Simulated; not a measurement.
input.yaml

```yaml
crystal:
  lattice:
    - [0.0, 2.7093714665, 2.7093714665]
    - [2.7093714665, 0.0, 2.7093714665]
    - [2.7093714665, 2.7093714665, 0.0]
  atoms:
    - { symbol: V, position: [0.125, 0.125, 0.125], spin: 1.675 }
    - { symbol: V, position: [0.875, 0.875, 0.875], spin: 1.675 }
hamiltonian:
  xc: r2scan
  pseudopotentials:
    kind: paw
    paw:
      V: "pseudopotentials/V.paw"
basis:
  ecutwfc: 500
  fft_grid_basis: typed
kpoints:
  mp_grid: { grid: [16, 16, 16], shift: [0, 0, 0] }
magnetization:
  spin_polarized: true
scf:
  occupations: { method: fermi_dirac, width: 0.05 }
```

Terminal output

```
Engine: dft, aarch64-unknown-linux-gnu
Pseudopotentials: kind: paw
Pseudopotential: V, paw, valence charge 13, recommended cutoff 500 eV (meta_gga) 
Functional definition: r2SCAN
  parameter k0 = 0.174
  parameter k1 = 0.065
  parameter a1 = 4.9479
  exchange = r2scan_x(k0 = k0, k1 = k1, a1 = a1)
  correlation = r2scan_c
Crystal: 2 atoms, lattice volume = 39.777 Å³
Basis set: ecut = 500 eV, 965 PW (Γ), exchange–correlation on 120×120×120 points (64 copies of the dense FFT grid, shifted against one another)
Bands: 19, of which v1, the nominal top of the filled ones, is band 13 counted from 1 (12 counted from 0)
Symmetry: 48 space group operations
Space group: Fd-3m (ITA 227), of the structure as read, at distance tolerance 3.4e-5 Å
Magnetic group: BNS 227.128 (UNI 1630), of the structure as read, at distance tolerance 3.4e-5 Å
k-points: 145 of 4096
Non-local potential: V, projectors of the file, l = 0: 3, l = 1: 2, l = 2: 3, l = 3: 1
PAW form: soft (Blöchl's): semilocal exchange-correlation on the pseudo side does not see the compensation charge
PAW frozen core: V, regenerated for the run's functional (the file was generated under x = pbe(κ = 0.804, μ = 0.2195149727645171), c = pbe(β = 0.06672455060314922))
PAW one-centre angular grid: V, 590 points (default); XC on 160 Gauss nodes
Initial density: superposition of atomic densities (chi_scale 0.1, normalization cell)
Starting moments: Σ|m| = 3.35 μB on 2 of 2 sites
Initial wavefunctions: pseudopotential atomic-orbital guess
Functional: x = r2scan, c = r2scan; τ floored in thin density (d = 2e-4 eV/Å³)
iter 1 solved again at ethr=4.73e-4 eV; its pass at ethr=3.10e-3 eV (dr2=1.23e-1 eV) is discarded
SCF iter   1: F=—  HF=-5828.270730 eV  |F-HF|=—  |Δ(HF+E_count)|=         —  Δρ=3.41e-2 (↑3.41e-2 ↓1.68e-2)  dr2=4.78e-1  dr2_τ=9.39e-3  dr2_m=1.08e-1  M=3.654 μB ∫|m|=3.657 μB  β_m=1.00  ethr=4.73e-4  ⟨swp⟩=2.9  Hψ=32503  notcnv=0
Mixer restart at iter 1: flushing history
eigensolver tolerance schedule calibrated: the retry pair's looser diagonalisation under-reported the residual by θ = 0.74 (0.91/decade); ethr = c·dr2/N_el runs at the constant in force after the calibration composes with the one it found (an armed cap, an earlier calibration), c = 1.2e-3
spin=Collinear: Kerker preconditioning applied to the charge; magnetization (m = ρ↑ − ρ↓) channel mixes plain (no charge-response kernel on spin).
...
Initial density: read from a saved state, or passed on in memory by an earlier SCF of this step, an earlier step, the calling program or the single point that the run made first
Starting moments: Σ|m| = 3.35 μB on 2 of 2 sites; this step starts from the density that it was given
Initial wavefunctions: those read from a saved state, or passed on in memory by an earlier step or the calling program
iter 1 solved again at ethr=1.50e-12 eV; its pass at ethr=3.85e-6 eV (dr2=3.90e-10 eV) is discarded
SCF iter   1: F=—  HF=-5829.772680 eV  |F-HF|=—  |Δ(HF+E_count)|=         —  Δρ=1.17e-6 (↑6.14e-7 ↓1.17e-6)  dr2=3.90e-10  dr2_τ=1.52e-11  dr2_m=1.66e-10  M=4.331 μB ∫|m|=4.399 μB  ethr=1.50e-12  ⟨swp⟩=1.0  Hψ=29951  notcnv=0
spin=Collinear: Kerker preconditioning applied to the charge; magnetization (m = ρ↑ − ρ↓) channel mixes plain (no charge-response kernel on spin).
SCF iter   2: F=—  HF=-5829.749118 eV  |F-HF|=—  |Δ(HF+E_count)|=   2.36e-2  Δρ=1.84e-2 (↑1.84e-2 ↓4.09e-3)  dr2=1.17e-1  dr2_τ=2.48e-3  dr2_m=3.74e-2  M=5.424 μB ∫|m|=5.515 μB  ethr=3.85e-6  ⟨swp⟩=1.0  Hψ=30537  notcnv=0
SCF iter   3: F=—  HF=-5829.764390 eV  |F-HF|=—  |Δ(HF+E_count)|=   1.53e-2  Δρ=2.76e-3 (↑2.76e-3 ↓2.03e-3)  dr2=5.04e-4  dr2_τ=8.04e-5  dr2_m=2.00e-3  M=4.713 μB ∫|m|=4.795 μB  ethr=4.10e-6  ⟨swp⟩=1.0  Hψ=17889  notcnv=0
SCF iter   4: F=—  HF=-5829.772679 eV  |F-HF|=—  |Δ(HF+E_count)|=   8.29e-3  Δρ=2.86e-4 (↑2.86e-4 ↓8.09e-5)  dr2=3.73e-5  dr2_τ=6.64e-7  dr2_m=6.02e-6  M=4.320 μB ∫|m|=4.388 μB  ethr=3.85e-6  ⟨swp⟩=1.0  Hψ=13811  notcnv=0
an SCF towards Hund's moment on open shells that bore less, with the run's symmetry operations kept, reached no lower state that the run goes on to. This is no proof of a minimum
Symmetry: 24 space group operations
k-points: 145 of 4096 (time reversal used)
iter 1 solved again at ethr=9.94e-11 eV; its pass at ethr=3.85e-6 eV (dr2=2.58e-8 eV) is discarded
SCF iter   1: F=—  HF=-5829.772680 eV  |F-HF|=—  |Δ(HF+E_count)|=         —  Δρ=1.17e-6 (↑6.15e-7 ↓1.17e-6)  dr2=3.91e-10  dr2_τ=1.53e-11  dr2_m=1.66e-10  M=4.331 μB ∫|m|=4.399 μB  ethr=9.94e-11  ⟨swp⟩=1.0  Hψ=50441  notcnv=0
spin=Collinear: Kerker preconditioning applied to the charge; magnetization (m = ρ↑ − ρ↓) channel mixes plain (no charge-response kernel on spin).
SCF iter   2: F=—  HF=-5829.762060 eV  |F-HF|=—  |Δ(HF+E_count)|=   1.06e-2  Δρ=4.57e-2 (↑4.57e-2 ↓4.30e-3)  dr2=1.03e0  dr2_τ=1.38e-2  dr2_m=1.95e-1  M=3.879 μB ∫|m|=4.112 μB  ethr=3.85e-6  ⟨swp⟩=1.0  Hψ=33276  notcnv=0
SCF iter   3: F=—  HF=-5829.732606 eV  |F-HF|=—  |Δ(HF+E_count)|=   2.95e-2  Δρ=8.49e-3 (↑7.54e-3 ↓8.49e-3)  dr2=9.57e-2  dr2_τ=1.25e-3  dr2_m=2.61e-3  M=3.984 μB ∫|m|=4.152 μB  ethr=9.00e-6  ⟨swp⟩=1.0  Hψ=20358  notcnv=0
SCF iter   4: F=—  HF=-5829.750645 eV  |F-HF|=—  |Δ(HF+E_count)|=   1.80e-2  Δρ=2.04e-3 (↑1.13e-3 ↓2.04e-3)  dr2=8.97e-4  dr2_τ=3.87e-5  dr2_m=8.18e-4  M=4.020 μB ∫|m|=4.096 μB  ethr=3.85e-6  ⟨swp⟩=1.0  Hψ=18396  notcnv=0
this state was not tested for a lower state beside it, because the mixer in use, unlike msr1, does not test its closes by its own steps (another_mixer; see scf.mixing.algorithm and scf.lower_state_search)
SCF converged after 18 iterations
Magnetization: 4.3309 μB (15.1655 up, 10.8345 down)
Absolute magnetization: 4.3993 μB (∫|ρ↑−ρ↓|, with the PAW one-centre terms)
Spin contamination: 0.0336 ħ² per cell (⟨S²⟩ above its minimum at these occupations)
Per-site moments (μB) at R_I (Å): [(1.6810266538059206, 0.9678836137895505), (1.681026653805921, 0.9678836137895505)]
Free energy (F): -5829.772680 eV
Harris-Foulkes:  -5829.772680 eV  (|F-HF|=8.99e-10)
Internal energy: -5829.751513 eV  (E = F + TS)
E sigma→0 (E₀):  -5829.762096 eV
Entropy (-TS):   -0.021168 eV (-10.584 meV/atom)
Fermi energy:    10.540186 eV
--- Per-component energies (eV) ---
  E_band       = -483.457370
  E_kinetic    = 671.558483
  E_local      = -2690.470352  (includes V_loc(G=0)·N_el)
  E_nonlocal   = -78.999687
  E_hartree    = 1187.640407
  E_xc         = -249.210012
  E_vxc        = -364.554328  (∫ρ·V_xc dr)
  E_paw        = -2250.545431  (= ΣΔE_a)
  E_vpaw       = -421.947589  (= ΣTr[D̂ρ^β])
  E_aug_tail   = 0.000380  (compensation charges beyond the density's cutoff)
  E_vtau       = 25.674026  (kinetic-family band-sum trace: ∫τ·v_τ [+ j·A + Jᵃ·Aᵃ] dr)
  E_ewald      = -2419.193739
  E_core_change = -0.531562  (= ΣΔE_core)
  E_smearing   = -0.021168  (= −TS)
  E_closure    = -0.000000  (closes the sum)
  Σ components = -5829.772680   (vs F -5829.772680, Δ=0.00e0)
```

A run of the calculation behind this (2 atoms in its input) took 2.6 min of wall time on 2 threads of Intel Xeon Platinum 8175M (Skylake/Cascade Lake), with a peak memory of 1.1 GiB. Launch command: `dft run input.yaml --threads 2 --pin off --max-ram 6144MiB --backend cpu --events-out ev --progress --plain --runs-dir out`. The host was shared, and the program was a development build.
